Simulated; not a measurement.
## Structure relaxation of Si2Te3

Computed with DFT PBE, scalar-relativistic, plane waves, PAW. Cutoff 420 eV, Γ-centred k mesh, Gaussian smearing, no spin polarisation in the final step.

Si2Te3 was placed on the tetradymite structure type (R-3m, No. 166), with Si in place of Bi, at a guessed volume.

```
Si Te
1.0
     2.00946    1.16016    9.31485
    -2.00946    1.16016    9.31485
     0.00000   -2.32032    9.31485
Si Te
2 3
Direct
  0.40000 0.40000 0.40000
  0.60000 0.60000 0.60000
  0.00000 0.00000 0.00000
  0.20950 0.20950 0.20950
  0.79050 0.79050 0.79050
```

Cell and atoms relax at zero pressure; the relaxation can't lower the symmetry of the start. After a coarse first stage the cell is made exact in the group found at 0.06 Å.

The zero of energy is the elements' standard structures at the same level; no fitted shifts are applied.

Q: Describe the relaxed structure.

A: It keeps R-3m (No. 166). The result has the tetradymite structure. Conventional cell: a = 3.919 Å, c = 31.264 Å. Si has 6 Te at 2.72–2.88 Å; around Te on Wyckoff site a (1 atom of the primitive cell) lie 6 Si at 2.88 Å; Te on Wyckoff site c (2 atoms of the primitive cell) has 3 Si at 2.72 Å.

```cif
data_structure
_symmetry_space_group_name_H-M 'R-3m:H'
_symmetry_Int_Tables_number 166
_cell_length_a 3.9190
_cell_length_b 3.9190
_cell_length_c 31.2637
_cell_angle_alpha 90.000
_cell_angle_beta 90.000
_cell_angle_gamma 120.000
_cell_volume 415.83
loop_
_atom_site_label
_atom_site_type_symbol
_atom_site_symmetry_multiplicity
_atom_site_Wyckoff_symbol
_atom_site_fract_x
_atom_site_fract_y
_atom_site_fract_z
_atom_site_occupancy
Si1 Si 6 c 0.66667 0.33333 0.72355 1
Te1 Te 3 a 0.00000 0.00000 0.00000 1
Te2 Te 6 c 0.33333 0.66667 0.89462 1
```

Q: What are its volume, energy, density and gap?

A: The volume per atom is 27.7 Å³, the density is 5.3 g/cm³ and the energy over the elements is 0.06 eV/atom. The gap on the 12×12×12 mesh is 0 eV (a metal).

The final run used a 12×12×12 mesh on its 5-atom cell and 0.10 eV smearing. The k mesh leaves about 4 meV/atom of noise in metals. Weakly bound directions are ill-defined at this level, which has no dispersion term. Spin–orbit coupling is left out. A structure relaxed within its symmetry needn't be a true minimum. The steps took about 7 core-minutes in all.